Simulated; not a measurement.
Two states of TlNi₂S₂

```
Ni S Tl
1.0
    -0.01506    3.72352    0.01234
     3.68475   -0.01506   -0.03822
     1.89920    1.83345   -6.13368
Ni S Tl
2 2 1
Direct
  0.75278 0.23961 0.52382
  0.28204 0.73807 0.49259
  0.37485 0.33972 0.28534
  0.59302 0.67222 0.69015
  0.01222 0.00146 0.01470
```

Method: PBE, with U_eff = 4.39 eV on Ni d, V = 1.6 eV between Ni d and S p within 2.334 Å (all-electron-ortho-atomic projectors); PAW, plane waves to 420 eV, 5×5×3 (shifted by 0, 0.5, 0 steps) mesh, gaussian occupations (width 0.1987 eV), atoms fixed.

State A: no moments (no spin polarisation). State B: Ni2 down (collinear spin).

Task: Which state is lower, and how do they differ?

Result: State B is lower by 5.4 meV an atom at zero smearing; in free energy at this smearing B lies -3.3 meV an atom from A. So small a gap isn't resolved on this mesh where a state is a metal.

| state | free energy (meV/atom) | largest moment in a small sphere (μB) | net moment (μB/cell) | gap on mesh (eV) | pressure (GPa) | largest force (eV/Å) |
| --- | --- | --- | --- | --- | --- | --- |
| A | 3.3 | 0.00 | 0.00 | metal | 10.2 | 3.41 |
| B | 0.0 | 0.40 | 0.74 | metal | 11.2 | 3.54 |

Origin: a strained cell with displaced atoms, so it need not be a known compound. Caveats: another magnetic order, which this cell may not hold, can open a gap; the k mesh is coarse if the cell is a metal; atoms or cell far from equilibrium; wide smearing; odd electron count without spin polarisation, so a magnetic state may lie lower.

Timing: of two timed runs behind this (inputs of 5 atoms), the shorter needed 15 s of wall time and the longer 49 s, on one thread (processor not recorded). The program was a development build.
